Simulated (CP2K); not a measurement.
**TiS in CP2K: the effect of functional**

TiS:

```
CELL_PARAMETERS angstrom
3.60866 0.00000 0.00000
-1.80433 3.12519 0.00000
0.00000 0.00000 3.52187
ATOMIC_POSITIONS crystal
Ti 0.00000 0.00000 0.00000
S 0.66667 0.33333 0.50000
```

The cell comes from a database or a generator and needn't be the stable form of this composition.

Alike in all runs:

```yaml
Program: CP2K 2026.2
Task: single point
Potentials_or_basis: POTENTIAL_UZH Ti GTH-PBE-q12, S GTH-PBE-q6; TZVP-MOLOPT-PBE-GTH basis
Density_cutoff: 9184 eV
k_mesh: 9 × 9 × 8
Occupations: fermi-dirac, width 0.05 eV
Spin: no spin polarisation
```

```tsv
functional	pressure (GPa)
PBE	-21.3
LDA	-26.7
PBEsol	-24.7
optB88-vdW	-21.1
AM05	-24.5
BEEF-vdW	-19.8
TASK	?
```

**Question.** What does the run with functional TASK give?

**Answer.** Pressure -18.0 GPa.

Caveats: the basis of atomic orbitals isn't converged, which shifts pressures, moduli and gaps; the potentials were made for another functional, which shifts forces and pressure (some runs).

Time and hardware: 7 timed runs behind this (inputs of 2 atoms) took 43 s to 2 min of wall time each (median 45 s), on one thread of Arm Neoverse V1. For example: LDA single point, 43 s; TASK single point, 2 min. This isn't a like-for-like benchmark. The hosts were shared, so the times are rough.
